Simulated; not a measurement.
Method: DFT PBE, scalar-relativistic, plane waves, PAW. All cells share a 420 eV cutoff and Γ-centred k meshes spaced at most about 0.3 Å⁻¹ (about 0.25 or finer for metals, 2π included). No spin polarisation.

Each guess is relaxed in cell and atoms at zero pressure, on a coarse mesh first where it starts far from rest and then on a converged one. The steps can't lower the symmetry of the start, but it can rise. Energies are static (0 K, no zero-point motion).

Two unrelaxed guesses for BiP:

A.

```cif
data_structure
_symmetry_space_group_name_H-M 'P4_2/mmc'
_symmetry_Int_Tables_number 131
_cell_length_a 4.4140
_cell_length_b 4.4140
_cell_length_c 6.2423
_cell_angle_alpha 90.000
_cell_angle_beta 90.000
_cell_angle_gamma 90.000
_cell_volume 121.62
loop_
_atom_site_label
_atom_site_type_symbol
_atom_site_symmetry_multiplicity
_atom_site_Wyckoff_symbol
_atom_site_fract_x
_atom_site_fract_y
_atom_site_fract_z
_atom_site_occupancy
Bi1 Bi 2 c 0.00000 0.50000 0.00000 1
P1 P 2 f 0.50000 0.50000 0.25000 1
```

B.

```cif
data_structure
_symmetry_space_group_name_H-M 'P6_3mc'
_symmetry_Int_Tables_number 186
_cell_length_a 3.6021
_cell_length_b 3.6021
_cell_length_c 5.9266
_cell_angle_alpha 90.000
_cell_angle_beta 90.000
_cell_angle_gamma 120.000
_cell_volume 66.60
loop_
_atom_site_label
_atom_site_type_symbol
_atom_site_symmetry_multiplicity
_atom_site_Wyckoff_symbol
_atom_site_fract_x
_atom_site_fract_y
_atom_site_fract_z
_atom_site_occupancy
Bi1 Bi 2 b 0.33333 0.66667 0.37313 1
P1 P 2 b 0.33333 0.66667 0.00000 1
```

Question: Where do they end, and which end is lower?

Answer: B ends lower, by 277 meV/atom. A: P4_2/mmc at 30.4 Å³/atom → P4_2/mmc at 30.2 Å³/atom; B: P6_3mc at 16.6 Å³/atom → P6_3mc (wurtzite type) at 32.2 Å³/atom. Counting P atoms around Bi (those within 1.25 times the shortest such distance or 1.15 times the sum of covalent radii), the end of A and the end of B both have Bi 4. End of A. Conventional cell: a = 3.933 Å, c = 7.799 Å. Around Bi lie 4 P at 2.77 Å; around P lie 4 Bi at 2.77 Å. End of B. Conventional cell: a = 4.905 Å, c = 6.173 Å. Bi is surrounded by 4 P at 2.71–2.86 Å; around P lie 4 Bi at 2.71–2.86 Å.

Ends held by symmetry can be saddle points. Neither end is the lowest form computed: that has space group Cmcm (No. 63) and lies 106 meV/atom below the better end. Even the lowest of the cells shown lies +0.19 eV/atom against the elements. Spin–orbit coupling, which can matter for Bi, is left out. Some candidate types were left out of the draw beforehand, so a known form may be missing.
